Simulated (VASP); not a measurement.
VASP 6.6.1 run: CsI

INCAR

```
LCHARG = .FALSE.
NBANDS = 15
ISMEAR = -1
ENCUT = 520
NSW = 0
LASPH = .TRUE.
IBRION = -1
PREC = Accurate
EDIFF = 1E-7
LWAVE = .FALSE.
LREAL = .FALSE.
METAGGA = SCAN
ISIF = 2
SIGMA = 0.02
NELM = 68
```

KPOINTS

```
KPOINTS created by Atomic Simulation Environment
0
Gamma
6 6 6
0 0 0
```

POSCAR

```
Cs I
 1.0000000000000000
     0.0778642160000000    3.9710750175000000    3.9710750175000000
     3.9710750175000000    0.0778642160000000    3.9710750175000000
     3.9710750175000000    3.9710750175000000    0.0778642160000000
 Cs  I
   1   1
Cartesian
  0.0000000000000000  0.0000000000000000  0.0000000000000000
  4.0100071254999996  4.0100071254999996  4.0100071254999996
```

The recommended PBE PAW datasets give the neutral cell 16 valence electrons.

Command

```
mpirun -np 1 vasp_std
```

OSZICAR

```
N       E                     dE             d eps       ncg     rms          rms(c)
DAV:   1     0.180213982165E+02    0.18021E+02   -0.59886E+03   960   0.875E+02
DAV:   2    -0.718226291503E+02   -0.89844E+02   -0.81162E+02  1331   0.139E+02
DAV:   3    -0.810600594630E+02   -0.92374E+01   -0.91980E+01  1282   0.499E+01
DAV:   4    -0.812016331297E+02   -0.14157E+00   -0.14156E+00  1151   0.751E+00
DAV:   5    -0.812033998237E+02   -0.17667E-02   -0.17666E-02  1289   0.892E-01    0.140E+00
DAV:   6    -0.779567525001E+02    0.32466E+01   -0.44806E-01   981   0.478E+00    0.131E+00
DAV:   7    -0.779292638754E+02    0.27489E-01   -0.27439E-01  1254   0.247E+00    0.946E-01
DAV:   8    -0.779344684637E+02   -0.52046E-02   -0.31607E-02  1107   0.960E-01    0.431E-01
DAV:   9    -0.779396949833E+02   -0.52265E-02   -0.11536E-02  1058   0.862E-01    0.217E-01
DAV:  10    -0.779399538033E+02   -0.25882E-03   -0.22535E-03  1254   0.228E-01    0.819E-02
DAV:  11    -0.779401576802E+02   -0.20388E-03   -0.66932E-04  1016   0.216E-01    0.332E-02
DAV:  12    -0.779401726444E+02   -0.14964E-04   -0.44199E-05  1254   0.511E-02    0.104E-02
DAV:  13    -0.779401627868E+02    0.98576E-05   -0.29056E-06  1135   0.172E-02    0.381E-03
DAV:  14    -0.779401632985E+02   -0.51171E-06   -0.12034E-07  1107   0.251E-03    0.826E-04
DAV:  15    -0.779401630660E+02    0.23249E-06   -0.24424E-08   879   0.135E-03    0.516E-04
DAV:  16    -0.779401632037E+02   -0.13766E-06   -0.28611E-09   662   0.467E-04    0.583E-05
DAV:  17    -0.779401632184E+02   -0.14669E-07   -0.51216E-10   648   0.189E-04
   1 F= -.77940163E+02 E0= -.77940163E+02  d E =-.329457E-10
```

Standard output (part)

```
POSCAR found type information on POSCAR CsI
 POSCAR found :  2 types and       2 ions
 LDA part: xc-table for (None), standard interpolation
 POSCAR, INCAR and KPOINTS ok, starting setup
 WAVECAR not read
 entering main loop
```

From OUTCAR

```
k-points           NKPTS =     32   k-points in BZ     NKDIM =     32   number of bands    NBANDS=     15

   NELECT =      16.0000    total number of electrons

   dimension x,y,z NGX =    42 NGY =   42 NGZ =   42
   dimension x,y,z NGXF=    84 NGYF=   84 NGZF=   84

  energy-cutoff  :      520.00
  volume of cell :      121.56
      direct lattice vectors                 reciprocal lattice vectors
     0.077864216  3.971075018  3.971075018    -0.129675580  0.127181819  0.127181819
     3.971075018  0.077864216  3.971075018     0.127181819 -0.129675580  0.127181819
     3.971075018  3.971075018  0.077864216     0.127181819  0.127181819 -0.129675580

 k-points in reciprocal lattice and weights: KPOINTS created by Atomic Simulation Env
   0.00000000  0.00000000  0.00000000       0.005
   0.16666667 -0.00000000  0.00000000       0.028
   0.33333333 -0.00000000  0.00000000       0.028
   0.50000000  0.00000000  0.00000000       0.014
   0.16666667  0.16666667  0.00000000       0.028
   0.33333333  0.16666667 -0.00000000       0.056
   0.50000000  0.16666667 -0.00000000       0.056
  -0.33333333  0.16666667 -0.00000000       0.056
   ...

 E-fermi :  -0.7613

 k-point     1 :       0.0000    0.0000    0.0000
  band No.  band energies     occupation
      1     -21.7811      2.00000
      2     -11.7078      2.00000
      3      -8.1379      2.00000
      4      -8.1379      2.00000
      5      -8.1363      2.00000
      6      -1.1995      2.00000
      7      -1.1612      2.00000
      8      -1.1612      2.00000
      9       3.1543      0.00000
     10       4.8606      0.00000
     11       5.0335      0.00000
     12       5.0335      0.00000
     13       5.6977      0.00000
     14       5.6977      0.00000
     15       7.8195      0.00000

 k-point     2 :       0.1667   -0.0000    0.0000
  band No.  band energies     occupation
      1     -21.7793      2.00000
      2     -11.7161      2.00000
      3      -8.1395      2.00000
      4      -8.1372      2.00000
      5      -8.1277      2.00000
      6      -1.3865      2.00000
      7      -1.2794      2.00000
      8      -1.2427      2.00000
      9       3.6652      0.00000
     10       4.9183      0.00000
     11       5.1465      0.00000
     12       5.3016      0.00000
     13       6.0593      0.00000
     14       6.0665      0.00000
     15       8.6277      0.00000

 k-point     3 :       0.3333   -0.0000    0.0000
  band No.  band energies     occupation
      1     -21.7757      2.00000
      2     -11.7327      2.00000
      3      -8.1427      2.00000
      4      -8.1379      2.00000
      5      -8.1087      2.00000
      6      -1.7512      2.00000
      7      -1.4375      2.00000
      8      -1.3947      2.00000
      9       4.6095      0.00000
     10       5.1600      0.00000
     11       5.8885      0.00000
     12       6.0542      0.00000
     13       6.9697      0.00000
     14       7.0009      0.00000
     15       8.6515      0.00000

 ...

  Total       -0.2766572     -0.2766572     -0.2766572     -0.0380554     -0.0380554     -0.0380554
  in kB       -3.6463770     -3.6463770     -3.6463770     -0.5015751     -0.5015751     -0.5015751
  external PRESSURE =      -3.6463770 kB  Pullay stress =       0.0000000 kB

 POSITION                                       TOTAL-FORCE (eV/Angst)
 -----------------------------------------------------------------------------------
      0.00000      0.00000      0.00000         0.000000     -0.000000      0.000000
      4.01001      4.01001      4.01001        -0.000000      0.000000     -0.000000
 -----------------------------------------------------------------------------------
    total drift:                               -0.000000     -0.000000     -0.000000

  FREE ENERGIE OF THE ION-ELECTRON SYSTEM (eV)
  ---------------------------------------------------
  free  energy   TOTEN  =       -77.9401632184 eV

  energy  without entropy=      -77.9401632183  energy(sigma->0) =      -77.94016322
```

It converged. Results: gap between bands v and c on the k mesh 4.32 eV; least direct gap on the k mesh 4.32 eV; pressure -0.4 GPa. Band v is the last that the valence electrons fill when counted band by band, and c is the next.

On sound settings PBE gives a gap of 3.84 eV on its mesh and a pressure of 0.0 GPa for the intended cell.

The run took about 3.5 min on one core of a shared host (Intel Xeon Platinum 8488C) and held 0.3 GiB at most.
